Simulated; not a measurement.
## Polymorphs of NbSnSe₄

Theory: DFT PBE, scalar-relativistic, plane waves, PAW. All cells share a 420 eV cutoff and Γ-centred k meshes spaced at most about 0.3 Å⁻¹ (about 0.25 or finer for metals, 2π included). Spin is collinear in cells that carry moments; the others ran without spin or lost their moments.

Energies over the elements count from the elements' standard structures at the same level, with no fitted energy shifts. The references include grey tin.

All energies are static (0 K, no zero-point motion). The comparison covers the computed candidates alone. The k mesh leaves some 4 meV/atom of noise in the energy of each metallic cell. Weakly bound directions are ill-defined at this level, which has no dispersion term (P3m1, P2/m, P-3m1, I222), and this can change margins and order among such cells. In P2/m, P-3m1, I222 an odd number of electrons in the primitive cell allows no gap without spin; a larger cell or a magnetic state could open one. A magnetic state wasn't ruled out in cells without spin, among them P2/m, P-3m1, I222. The reference form of Se is held partly by dispersion forces, which this level lacks. Another magnetic order may lie lower.

Invented guesses were relaxed alike, and ends that match in structure, energy and magnetic state were merged. ΔE counts from the first row. Coordination counts Se atoms around Nb and Sn (those within 1.25 times the shortest such distance or 1.15 times the sum of covalent radii, 1.27 where that leaves under three). The ends were matched against large subsets of the Crystallography Open Database and the Materials Project, so a missing match doesn't prove that a structure is unreported.

```
#                         reached from  type and space group  atoms  Å³/atom  coordination  ΔE (meV/atom)  gap on mesh (eV)           moments  in databases
1  a cell proposed by chemical analogy        P3m1 (No. 156)      6     28.0    Nb 6, Sn 6              0              0.00  parallel, 0.5 μB      no match
2  a cell proposed by chemical analogy         Imma (No. 74)     12     27.1    Nb 6, Sn 6              1              0.00              none      no match
3  a cell proposed by chemical analogy         P2/m (No. 10)      6     27.9    Nb 6, Sn 6              2              0.00              none      no match
4  a cell proposed by chemical analogy       P-3m1 (No. 164)      6     26.9    Nb 6, Sn 6              4              0.00              none      no match
5                     BPS4 type (I222)         I222 (No. 23)      6     41.3    Nb 4, Sn 4             92              0.00              none      no match
```

The first two are tied within the noise. The first: Space group P3m1 (No. 156), trigonal, a = 3.667 Å, c = 14.437 Å. Around Nb lie 6 Se at 2.67 Å; around Sn lie 6 Se at 2.69 Å; around Se on its first site lie 3 Sn at 2.69 Å; Se on its second site is surrounded by 3 Sn at 2.69 Å; Se on its third site is surrounded by 3 Nb at 2.67 Å; 1 more site not described. Its energy over the elements is −0.54 eV/atom. Whether it is stable depends on the other phases of the system, which aren't compared here. An observed structure of this formula, if there is one, may be missing.

```
CELL_PARAMETERS angstrom
3.66740 0.00000 0.00000
-1.83370 3.17607 0.00000
0.00000 0.00000 14.43681
ATOMIC_POSITIONS crystal
Nb 0.33333 0.66667 0.00293
Sn 0.00000 0.00000 0.49708
Se 0.66667 0.33333 0.61210
Se 0.33333 0.66667 0.38204
Se 0.00000 0.00000 0.89067
Se 0.00000 0.00000 0.11517
```

The second: Space group Imma (No. 74), orthorhombic, a = 7.177 Å, b = 8.035 Å, c = 11.298 Å. Nb has 6 Se at 2.59–2.63 Å; Sn has 6 Se at 2.80–2.81 Å; around Se on its first site lie 1 Nb at 2.59 Å and 2 Sn at 2.81 Å; Se on its second site has 2 Nb at 2.63 Å and 1 Sn at 2.80 Å. Counting Se atoms around Nb and Sn, the first and the second both have Nb 6, Sn 6. Cells relaxed within their symmetry can be saddle points.
